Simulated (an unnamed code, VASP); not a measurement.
**H9ClO4: VASP beside the unnamed code**

```
O H Cl
1.0
     5.72967    0.00000    0.00000
     0.00000    5.72967    0.00000
     0.00000    0.00000    5.72967
O H Cl
4 9 1
Direct
  0.67425 0.31614 0.10357
  0.72362 0.91485 0.83555
  0.52298 0.98378 0.40403
  0.97537 0.75666 0.30249
  0.70617 0.18670 0.99537
  0.82553 0.36807 0.15703
  0.63461 0.78418 0.89289
  0.65060 0.94857 0.68469
  0.55479 0.12306 0.30892
  0.35946 0.94838 0.38882
  0.81481 0.80805 0.32364
  0.00109 0.75849 0.13571
  0.10826 0.63881 0.57222
  0.22066 0.55408 0.75173
```

Alike in both runs: functional r2SCAN; dispersion D3(BJ); k mesh 1 × 1 × 1; occupations fermi-dirac, width 0.05 eV; no spin polarisation.

The unnamed code relaxed the structure, and its values are those at the end. VASP's run is a single point on that final structure, the one shown.

|  | VASP | unnamed code |
| --- | --- | --- |
| version | VASP 6.6.1 | unnamed code |
| potentials or method | VASP PAW PBE potentials, release 64 (O, H, Cl) | scalar-relativistic, plane waves, PAW |
| plane-wave cutoff (eV) | 520 | 500 |
| valence electrons in the cell | 40 | 40 |

|  | VASP | unnamed code | unnamed code less VASP |
| --- | --- | --- | --- |
| rms of the force components (eV/Å) | 0.080 | 0.054 | -0.0255 |
| dispersion energy (meV/atom) | -16.7 | -16.7 | -0.01 |

The unnamed code warned: «dispersion_damping_borrowed».

Caveats: the PAW data sets were made with another functional, which shifts forces and pressure a little (VASP). r2SCAN opens gaps a little over a GGA but as a rule still falls short of measured ones.

Cost of the runs:

|  | VASP | unnamed code |
| --- | --- | --- |
| wall time | not given | 209 s |
| run on | 1 core | 1 thread |
| processor | Intel Xeon 6975P-C (Granite Rapids) | Arm Neoverse V2 |
| launch command | `mpirun -np 1 vasp_gam > vasp.out` | `dft run input.yaml --threads 1 --pin off --max-ram 3072MiB --backend cpu --events-out ev --progress --plain --runs-dir out` |

Each time is that of a single run on a host shared with other jobs, which can slow it. The unnamed code's time covers its whole relaxation, of 16 steps. The unnamed code was a development build. These times show the scale of the cost.
